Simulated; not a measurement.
# A series in volume per atom on Cu2O

All results are calculated (development build). Equation of state of a cubic crystal from periodic Kohn-Sham density functional theory without spin; pressure corrected for the finite basis.

Cell of the first row (space group Fm-3m, No. 225):
```
CELL_PARAMETERS angstrom
0.00000 2.53200 2.53200
2.53200 0.00000 2.53200
2.53200 2.53200 0.00000
ATOMIC_POSITIONS crystal
Cu 0.25000 0.25000 0.25000
Cu 0.75000 0.75000 0.75000
O 0.00000 0.00000 0.00000
```

Settings of every row: formula Cu2O; structure type antifluorite; functional PBE; spin treatment none; k mesh 36x36x36; occupation method fermi-dirac; occupation width 0.061225619 eV; wave cutoff 420 eV; datasets soft-1 PAW; density cutoff ratio 4.

Limits: a cubic model structure, not a phase known at ambient conditions.

```
row  volume per atom (Å³)  energy above lowest point (meV/atom)  pressure (GPa)
  1                10.822                                  16.8           8.389
  2                11.053                                     ?               ?
  3                11.283                                  1.61           2.407
  4                11.513                                     0          -0.106
  5                11.743                                  1.79          -2.346
  6                11.974                                  6.62          -4.342
  7                12.204                                 14.17          -6.121
```

Question: what energy above lowest point and pressure should row 2 give?

Worked fit of energy above lowest point. Take u = (V_r/V)^(2/3) − 1 with V_r = 11.628 Å³ an atom, which is twice the finite (Eulerian) strain; such expansions in the strain, on which the Birch-Murnaghan equation of state is built, carry the rest volume and the bulk modulus. The shown rows have u = 0.04906, 0.02028, 0.00665, -0.00654, -0.01936, -0.03172. Least squares give energy above lowest point = 0.489 − 136.48 × u + 9396.1 × u² + 3307 × u³ meV/atom; a parabola predicts inner rows, each left out in turn, worse (root mean square 0.068 against 0.013 meV/atom). The rows lie off it by 0.00, 0.00, 0.00, 0.01, -0.01, 0.00. Its lowest point lies at u = 0.0072, or V = 11.5 Å³ an atom, and the curvature there gives the bulk modulus at fixed shape and fractions, B = (4/9)(1 + u)² E″(u)/V = 119 GPa. The withheld row has u = 0.03439, so the fit gives 0.489 − 136.48 × (0.03439) + 9396.1 × (0.03439)² + 3307 × (0.03439)³ = 7.04 meV/atom.

The calculation gave 7.06 meV/atom. The fit lies 0.02 meV/atom (0.12 % of the column's range) below it; its largest miss of a shown row is 0.01 meV/atom.

Worked fit of pressure. Take u = (V_r/V)^(2/3) − 1 with V_r = 11.628 Å³ an atom, which is twice the finite (Eulerian) strain; such expansions in the strain, on which the Birch-Murnaghan equation of state is built, carry the rest volume and the bulk modulus. The shown rows have u = 0.04906, 0.02028, 0.00665, -0.00654, -0.01936, -0.03172. Least squares give pressure = −1.2594 + 170.155 × u + 539.35 × u² GPa; a straight line predicts inner rows, each left out in turn, worse (root mean square 0.36 against 0.0087 GPa). The rows lie off it by 0.002, -0.006, -0.002, 0.003, 0.009, -0.007 (root mean square 0.0055 GPa). The pressure vanishes at u = 0.0072, or V = 11.5 Å³ an atom, and there the bulk modulus at fixed shape and fractions is B = −V dP/dV = (2/3)(1 + u) dP/du = 119 GPa. The withheld row has u = 0.03439, so the fit gives −1.2594 + 170.155 × (0.03439) + 539.35 × (0.03439)² = 5.230 GPa.

The calculation gave 5.226 GPa. The fit lies 0.004 GPa (0.028 % of the column's range) above it; its largest miss of a shown row is 0.009 GPa.
